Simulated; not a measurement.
N started in the widest void in wurtzite AlN, 97 atoms, charge −1

All numbers come from an electronic-structure code (PAW, plane waves, no spin–orbit coupling) at the single k point (¼, ¼, ¼) without its symmetry partners. The atoms were relaxed with PBEsol in a fixed cell; other functionals are single points on those atoms unless said otherwise. The valence top and gap of the host come from its small cell on a dense mesh, with the band extrema sought between the mesh points, lined up by the mean potential, PBEsol gap 4.09 eV, HSE06 gap 5.54 eV. The charge correction uses an assumed dielectric constant of 8.5.

Cell: a = 9.341 Å, b = 10.787 Å, c = 9.967 Å, α = 90.00°, β = 90.00°, γ = 90.00°.

Nearest atoms after relaxation, from the placed atom (for vacancies from the middle of the vacant sites): N at 1.51 Å, Al at 1.77 Å, Al at 1.89 Å, Al at 1.91 Å, N at 2.49 Å, N at 2.69 Å, N at 2.79 Å, Al at 2.87 Å.

Chemical potentials μ are those of reference phases of the elements at zero temperature by the same functional (the usual solids, diamond for C, grey Sn, and the molecules H2, N2, O2, F2, Cl2, Br2 and S8).

```csv
functional,E(defect) − E(host) − Σ nμ + q·E_VBM (eV),monopole (eV),alignment (eV),formation energy at E_F = VBM (eV),moment (μB),"wall time, shared host"
PBEsol,6.51,0.24,-0.06,6.69,0 (no spin),49 s on NVIDIA H100 (relaxation)
HSE06,7.72,0.24,-0.05,7.91,0 (no spin),57 s on NVIDIA H100
```

HSE06 one-electron levels near the gap (the ten most localised at most), from the host's valence top, not corrected for the charge's images:

```
level (eV)  spin  filling  atoms sharing it  element of the atom with most weight
     -0.29  both     2.00              51.8                                spread
     -0.23  both     2.00              48.7                                spread
      0.03  both     2.00               9.9                                     N
      1.34  both     2.00               4.6                                     N
      1.63  both     2.00               4.7                                     N
```

All elements are taken at their own reference at once; growth conditions shift these energies, within the limits that competing phases set.

One k point and a cell of this size can leave errors of several tenths of an eV in such numbers.
